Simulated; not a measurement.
**Single run: EuGa₂**

Launch command:

```bash
dft run input.yaml --threads 1 --pin off --max-ram 2560MiB --backend cpu --events-out ev --progress --plain --runs-dir out
```

The input file (plane waves):

```yaml
crystal:
  lattice:
    - [0.0, 7.82116878, 0.0]
    - [4.51555689, 0.0, 0.0]
    - [0.0, 0.0, 4.32259316]
  atoms:
    - { symbol: Eu, position: [0.0, 0.0, 0.0], spin: 6.8 }
    - { symbol: Eu, position: [0.5, 0.5, 0.0], spin: 6.8 }
    - { symbol: Ga, position: [0.33335, 0.99995, 0.5] }
    - { symbol: Ga, position: [0.83335, 0.49995, 0.5] }
    - { symbol: Ga, position: [0.16665, 0.49995, 0.5] }
    - { symbol: Ga, position: [0.66665, 0.99995, 0.5] }
kpoints:
  mp_grid: { grid: [4, 6, 6], shift: [0, 0, 0] }
magnetization:
  spin_polarized: true
scf:
  occupations: { method: fermi_dirac }
  mixing: { preconditioner: ldos }
hamiltonian:
  pseudopotentials: { kind: paw }
  xc: pbe
basis:
  ecutwfc: 420
output:
  forces: true
  stress: true
  eigenvalues: true
```

Origin of the cell: a known structure type with other elements, at an estimated volume, so it need not be a known compound.

The smearing width isn't typed, so it takes its default of 0.1 eV.

Output (shortened):

```
SCF iter   1: F=—  HF=-32667.106437 eV  Δρ=2.94e-2  dr2=8.12e-1  dr2_m=5.93e-1  M=13.672 μB ∫|m|=13.753 μB
SCF iter   2: F=—  HF=-32667.538243 eV  Δρ=1.52e-2  dr2=3.20e-1  dr2_m=2.11e-1  M=13.633 μB ∫|m|=13.721 μB
SCF iter   3: F=—  HF=-32668.071437 eV  Δρ=9.98e-3  dr2=1.84e-1  dr2_m=6.56e-2  M=13.722 μB ∫|m|=13.819 μB  defer=41
SCF iter   4: F=—  HF=-32668.325631 eV  Δρ=6.25e-3  dr2=1.76e-2  dr2_m=3.53e-2  M=14.001 μB ∫|m|=14.113 μB  defer=54
SCF iter   5: F=—  HF=-32668.359536 eV  Δρ=2.92e-3  dr2=2.28e-2  dr2_m=1.80e-3  M=14.108 μB ∫|m|=14.225 μB  defer=65
SCF iter   6: F=—  HF=-32668.342144 eV  Δρ=1.84e-4  dr2=8.21e-5  dr2_m=1.06e-5  M=14.097 μB ∫|m|=14.213 μB  defer=81
SCF iter   7: F=—  HF=-32668.345840 eV  Δρ=1.00e-4  dr2=2.85e-5  dr2_m=4.26e-6  M=14.107 μB ∫|m|=14.224 μB  defer=82
SCF iter   8: F=—  HF=-32668.345911 eV  Δρ=2.21e-5  dr2=2.33e-6  dr2_m=1.67e-7  M=14.116 μB ∫|m|=14.233 μB  defer=82
SCF iter   9: F=—  HF=-32668.345912 eV  Δρ=9.05e-6  dr2=3.54e-7  dr2_m=1.87e-8  M=14.118 μB ∫|m|=14.235 μB  defer=82
SCF iter  10: F=—  HF=-32668.345913 eV  Δρ=2.27e-6  dr2=1.61e-8  dr2_m=2.18e-9  M=14.118 μB ∫|m|=14.235 μB  defer=82
SCF iter  11: F=-32668.345913 eV  HF=-32668.345913 eV  Δρ=3.19e-6  dr2=1.47e-8  dr2_m=4.36e-9  M=14.118 μB ∫|m|=14.235 μB
SCF iter  12: F=-32668.345913 eV  HF=-32668.345913 eV  Δρ=1.26e-6  dr2=1.97e-9  dr2_m=6.53e-10  M=14.118 μB ∫|m|=14.235 μB
SCF 1 converged in 12 iterations: F = -32668.345913 eV  dr2 = 1.97e-9
SCF converged after 12 iterations
an eigenvalue changed by more than its tolerance at an iteration that met the thresholds in force, so the SCF went on 1 time: the last check found none over its tolerance
Magnetization: 14.1182 μB (50.0591 up, 35.9409 down)
Absolute magnetization: 14.2327 μB (∫|ρ↑−ρ↓|, with the PAW one-centre terms)
Spin contamination: 0.0788 ħ² per cell (⟨S²⟩ above its minimum at these occupations)
Per-site moments (μB) at R_I (Å): [(6.783977, 1.396822), (6.783977, 1.396822), (0.000759, 1.075303), (0.000759, 1.075303), (0.000759, 1.075303), (0.000759, 1.075303)]
Free energy (F): -32668.345913 eV
Harris-Foulkes:  -32668.345913 eV  (|F-HF|=1.69e-9)
Internal energy: -32668.109326 eV  (E = F + TS)
E sigma→0 (E₀):  -32668.227619 eV
Entropy (-TS):   -0.236587 eV (-39.431 meV/atom)
Fermi energy:    9.482600 eV
--- Per-component energies (eV) ---
  E_band       = -215.447117
  E_kinetic    = 1165.533701
  E_local      = -11665.817284  (includes V_loc(G=0)·N_el)
  E_nonlocal   = 2624.084824
  E_hartree    = 5182.747124
  E_xc         = -632.993000
  E_vxc        = -640.057305  (∫ρ·V_xc dr)
  E_paw        = -20715.603704  (= ΣΔE_a)
  E_vpaw       = -2064.687520  (= ΣTr[D̂ρ^β])
  E_aug_tail   = -0.000466  (compensation charges beyond the density's cutoff)
  E_ewald      = -8626.060521
  E_smearing   = -0.236587  (= −TS)
  Σ components = -32668.345913   (vs F -32668.345913, Δ=0.00e0)
--- Forces (eV/Å), atoms counted from 1 ---
  atom   1  Eu    -0.000551     0.000000     0.000000
  atom   2  Eu    -0.000551     0.000000     0.000000
  atom   3  Ga     0.000275    -0.009175    -0.000000
  atom   4  Ga     0.000275    -0.009175    -0.000000
  atom   5  Ga     0.000275     0.009175     0.000000
  atom   6  Ga     0.000275     0.009175     0.000000
  max |Σ_I F_I| component: 9.54e-8 eV/Å
--- Stress (GPa, compression-positive) ---
       -3.772488       0.000000       0.000000
        0.000000      -4.180156       0.000000
        0.000000       0.000000      -2.302526
  P = ⅓ Tr σ = -3.4184 GPa (-34.184 kbar)
```

Caveats: f shells without a U or exact exchange are poorly placed; no spin-orbit coupling, though heavy elements are present; one start, so the magnetic state may not be the lowest.

Time: 3 min on 1 thread of Intel(R) Xeon(R) Platinum 8488C (Sapphire Rapids) (shared host), peak memory 0.85 GiB, from the program's own first density.
